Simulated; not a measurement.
Theory: DFT PBE, scalar-relativistic, plane waves, PAW. Settings: cutoff 420 eV, Γ-centred meshes spaced at most about 0.3 Å⁻¹, and about 0.25 Å⁻¹ or finer for metals (2π included), Gaussian smearing. No spin polarisation.

The zero of energy is the elements' standard structures at the same level (O₂ as a molecule); no fitted shifts are applied.

These are static total energies at zero pressure. Larger cells and other orderings weren't all tried, so the list isn't exhaustive.

A search for BeZn₄O gave 8 distinct relaxed structures. Coordination counts Be or Zn atoms around O (for each partner element, those within 1.25 times its shortest distance or 1.15 times the sum of covalent radii, where it is the nearest in units of that sum or under 1.3). Cells relaxed within their symmetry can be saddle points.

Question: Which structure of BeZn₄O came out lowest?

Answer: The one with space group P3m1 (No. 156), reached from: a cell proposed by chemical analogy. It has a = 2.653 Å, c = 28.877 Å, 14.7 Å³/atom, no gap on the mesh. Be on its first site has 3 O at 1.53 Å and 6 Be at 2.65 Å; Be on its second site has 3 O at 1.53 Å and 6 Be at 2.65 Å; Zn on its first site is surrounded by 6 Zn at 2.65 Å and 3 Zn at 2.95 Å; around O on its first site lie 3 Be at 1.53 Å; 8 more sites not described. Its energy over the elements is −0.85 eV/atom. A negative formation energy is needed for stability but isn't enough: competing phases decide. An observed structure of this formula, if there is one, may be missing.

```xyz
12
Lattice="2.6533 0.0000 0.0000 -1.3267 2.2978 0.0000 0.0000 0.0000 28.8773" Properties=species:S:1:pos:R:3 pbc="T T T"
Be    0.0000    1.5319    0.0453
Be    0.0000    0.0000    3.2055
Zn    0.0000    0.0000   25.2273
Zn    0.0000    0.0000    7.5070
Zn    0.0000    1.5319   10.0207
Zn    0.0000    0.0000   12.5332
Zn    0.0000    1.5319   15.0704
Zn    0.0000    0.0000   17.6206
Zn    0.0000    1.5319   20.1661
Zn    1.3267    0.7659   22.7045
O     0.0000    0.0000    0.0424
O     0.0000    1.5319    3.2093
```

Question: How much higher is the P3m1 structure with 15.6 Å³/atom and coordination O 3 (reached from: a cell proposed by chemical analogy)?

Answer: 15 meV/atom. It has no gap on its mesh.

Question: How much higher is the P6_3/mmc structure with 15.2 Å³/atom and coordination O 3 (reached from: a cell proposed by chemical analogy)?

Answer: 22 meV/atom. It has no gap on its mesh.

Some structure types and database cells were kept out of the candidates from the start, so a known form may be missing.
